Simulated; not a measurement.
Write the native input for the program that does the following.

```yaml
Task: band structure
Functional: HSE06
Potentials_or_basis: built-in PAW
Cutoff: "420 eV (not typed: the program's choice for these potentials)"
k_mesh: 4 × 4 × 5
Occupations: fermi-dirac, width 0.05 eV
Spin: no spin polarisation
Path: "[[\"G\", \"X\", \"S\", \"Y\", \"G\", \"Z\", \"U\", \"R\", \"T\", \"Z\"], [\"Y\", \"T\"], [\"U\", \"X\"], [\"S\", \"R\"]]"
Points_for_each_segment_of_the_path: 4
```

The system is ZrB.

```xyz
2
Lattice="3.3063 0.0000 0.0000 0.0000 3.3548 0.0000 0.0000 0.0000 2.9433" Properties=species:S:1:pos:R:3 pbc="T T T"
Zr    0.0000    1.6774    0.4210
B     1.6531    0.0000    2.2619
```

The cell was built by a generator and needn't be a form met in nature.

The input as run:

input

```
crystal:
  lattice:
    - [3.30628789, 0.0, 0.0]
    - [0.0, 3.35484189, 0.0]
    - [0.0, 0.0, 2.94334259]
  atoms:
    - { symbol: Zr, position: [0.0, 0.5, 0.14302014] }
    - { symbol: B, position: [0.5, 0.0, 0.76846692] }
hamiltonian:
  xc: hse06
  pseudopotentials: { kind: paw }
kpoints:
  mp_grid: { grid: [4, 4, 5] }
  band_path:
    path:
      - [[0.0, 0.0, 0.0], [0.0, 0.0, 0.5], [0.5, 0.0, 0.5], [0.5, 0.0, 0.0], [0.0, 0.0, 0.0], [0.0, 0.5, 0.0], [0.0, 0.5, 0.5], [0.5, 0.5, 0.5], [0.5, 0.5, 0.0], [0.0, 0.5, 0.0]]
      - [[0.5, 0.0, 0.0], [0.5, 0.5, 0.0]]
      - [[0.0, 0.5, 0.5], [0.0, 0.0, 0.5]]
      - [[0.5, 0.0, 0.5], [0.5, 0.5, 0.5]]
    npoints: 4
scf:
  occupations: { method: fermi_dirac, width: 0.05 }
  n_extra_bands: 6
output:
  forces: true
  stress: true
  eigenvalues: true
  fatbands: false
  write_density: true
  write_potential: true
  elf: true
  volumetric_format: npy
```

It gave:

```
Pressure               : -17.6 GPa
Largest force          : 0.232 eV/Å
Band gap on the k mesh : none (metal or under the smearing width)
```

Caveat: the k mesh is coarse (spacing up to 0.48 Å⁻¹), so the values aren't converged, least of all with exact exchange; so large a pressure means that the cell lies far from this level's equilibrium, or that cutoff or potentials fall short; the PAW data sets come from PBE, with cores solved anew for the run's functional, which leaves a small shift of forces and pressure; the thresholds are loose for stress.

Wall time 26 s on 1 × NVIDIA H100 80GB HBM3 with 2 threads of AMD EPYC 7R13 Processor (Zen 3), with other jobs on the host, peak memory 1.6 GiB.
